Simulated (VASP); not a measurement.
Set up this calculation in VASP 6.6.1, as the native input.

- Task: single point
- Functional: r2SCAN
- Potentials or basis: VASP PAW PBE potentials, release 64 (Co, Te)
- Cutoff: 520 eV
- k mesh: 6 × 6 × 3
- Occupations: gaussian, width 0.05 eV
- Spin: no spin polarisation
- Hubbard terms: Co d U = 8 eV
- Further INCAR settings: ALGO = Normal; EDIFF = 1e-07

The structure of CoTe2 lies in POSCAR:

```
CoTe2
1.0
    3.8490625000      0.0000000000      0.0000000000
   -1.9245312500      3.3333859100      0.0000000000
    0.0000000000      0.0000000000      6.2093366800
Co Te
1 2
Direct
    0.0000000000      0.0000000000      0.0000000000
    0.3333333333      0.6666666667      0.2520000000
    0.6666666667      0.3333333333      0.7480000000
```

Measurements of this composition are mostly on another form, of space group No. 58.

These files were run (other wordings do the same):

INCAR

```
SYSTEM = CoTe2
  PREC = Accurate
  ENCUT = 520
  EDIFF = 1E-7
  ISMEAR = 0
  SIGMA = 0.05
  LREAL = .False.
  LASPH = .True.
  NELM = 100
  ALGO = Normal
  ISIF = 2
  LWAVE = .False.
  LCHARG = .False.
  LMAXMIX = 4
  LDAU = .True.
  LDAUTYPE = 2
  LDAUL = 2 -1
  LDAUU = 8 0
  LDAUJ = 0 0
  LDAUPRINT = 1
  METAGGA = R2SCAN
  LMIXTAU = .True.
```

KPOINTS

```
regular mesh
0
Gamma
  6 6 3
  0 0 0
```

Potentials or basis: VASP PAW PBE potentials, release 64 (Co, Te).

Run with:

```console
$ cat potpaw_PBE.64/Co/POTCAR potpaw_PBE.64/Te/POTCAR > POTCAR
$ mpirun -np 1 vasp_std > vasp.out
```

Results of the run:

* Pressure: -6.7 GPa
* Largest force: 1.230 eV/Å
* Band gap on the k mesh: none (metal or under the smearing width)

Caveat: the PAW data sets were made with another functional, which shifts forces and pressure a little; U without spin polarisation on a metal has little footing; the U is typed as a test and isn't derived for this compound.

Run time: 2.2 min on 1 thread of Intel(R) Xeon(R) Platinum 8488C (Sapphire Rapids), with other jobs on the host, peak memory 0.22 GiB.
